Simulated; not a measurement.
Molecular dynamics on a 2×2×2 supercell (16 atoms) of AgF (zincblende), relaxed with r2SCAN. Forces come from r2SCAN: a Langevin thermostat at fixed volume, 200 K, steps of 1 fs. Classical nuclei, no spin polarisation; a few dozen steps show the first response, not equilibrium. The structure comes from a prototype and may be hypothetical.

```yaml
crystal:
  lattice:
    - [0.0, 5.3483629552, 5.3483629552]
    - [5.3483629552, 0.0, 5.3483629552]
    - [5.3483629552, 5.3483629552, 0.0]
  atoms:
    - { symbol: Ag, position: [0.0, 0.0, 0.0] }
    - { symbol: F, position: [0.125, 0.125, 0.125] }
    - { symbol: Ag, position: [0.0, 0.0, 0.5] }
    - { symbol: F, position: [0.125, 0.125, 0.625] }
    - { symbol: Ag, position: [0.0, 0.5, 0.0] }
    - { symbol: F, position: [0.125, 0.625, 0.125] }
    - { symbol: Ag, position: [0.0, 0.5, 0.5] }
    - { symbol: F, position: [0.125, 0.625, 0.625] }
    - { symbol: Ag, position: [0.5, 0.0, 0.0] }
    - { symbol: F, position: [0.625, 0.125, 0.125] }
    - { symbol: Ag, position: [0.5, 0.0, 0.5] }
    - { symbol: F, position: [0.625, 0.125, 0.625] }
    - { symbol: Ag, position: [0.5, 0.5, 0.0] }
    - { symbol: F, position: [0.625, 0.625, 0.125] }
    - { symbol: Ag, position: [0.5, 0.5, 0.5] }
    - { symbol: F, position: [0.625, 0.625, 0.625] }
kpoints:
  mp_grid: { grid: [2, 2, 2] }
hamiltonian:
  xc: r2scan
scf:
  occupations: { method: fermi_dirac, width: 0.02 }
md:
  ensemble: nvt_langevin
  temperature: 200
  timestep: 1.0
  n_steps: 20
  initial_velocities: maxwell_boltzmann
  seed: 9552
```

Command: `dft run input.yaml --threads 4 --pin off --max-ram 3686MiB --backend cpu --events-out ev --progress --plain --runs-dir out`. It ended after 7.6 min on 4 threads of Intel(R) Xeon(R) Processor @ 2.50GHz (Skylake/Cascade Lake), on a shared host, load about 0.9 per core; peak host memory 2.1 GiB.

```
step  t (fs)  T (K)  free energy F from step 0 (meV/atom)  kinetic energy (meV/atom)  largest force (eV/Å)
   0       0    188                                   0.0                       24.2                  0.00
   1       1    198                                   0.0                       25.6                  0.03
   2       2    192                                   0.1                       24.8                  0.06
   3       3    187                                   0.2                       24.2                  0.09
   4       4    186                                   0.3                       24.1                  0.11
   5       5    176                                   0.5                       22.8                  0.14
   6       6    172                                   0.8                       22.3                  0.17
   7       7    165                                   1.0                       21.3                  0.19
   8       8    167                                   1.3                       21.5                  0.22
   9       9    163                                   1.6                       21.1                  0.24
  10      10    170                                   2.0                       22.0                  0.27
  11      11    167                                   2.4                       21.5                  0.29
  12      12    157                                   2.8                       20.3                  0.31
  13      13    169                                   3.2                       21.9                  0.34
  14      14    164                                   3.7                       21.2                  0.37
  15      15    151                                   4.1                       19.5                  0.39
```

The temperature goes from 188 K to 151 K in 15 fs. The thermostat hasn't had time to restore it. By the last step the atoms have moved 0.05 Å in the root mean square, the drift of the whole cell taken out, 0.08 Å at most. The job's limit cut the run after 15 of 20 steps.

Positions (Å) and forces (eV/Å) at step 15:
```
Ag  -0.014  -0.005   0.024     0.006  -0.053  -0.065
F    1.293   1.372   1.329     0.191  -0.098  -0.042
Ag   2.672   2.683  -0.023     0.016  -0.136  -0.058
F    4.005   3.954   1.320    -0.021   0.078  -0.079
Ag   2.671   0.012   2.662     0.083   0.114  -0.005
F    4.068   1.391   4.011    -0.214  -0.269   0.024
Ag   5.340   2.706   2.690     0.040  -0.123  -0.212
F    6.678   3.993   3.968     0.215   0.176   0.100
Ag   0.012   2.663   2.717    -0.053   0.125  -0.002
F    1.340   3.994   4.016     0.030   0.126   0.038
Ag   2.684   5.361   2.643    -0.076  -0.297   0.016
F    3.995   6.641   3.938     0.100   0.087   0.370
Ag   2.670   2.665   5.364     0.014   0.028  -0.042
F    4.025   4.018   6.678     0.009   0.075   0.063
Ag   5.367   5.315   5.322    -0.002   0.162   0.093
F    6.741   6.684   6.716    -0.338   0.005  -0.199
```
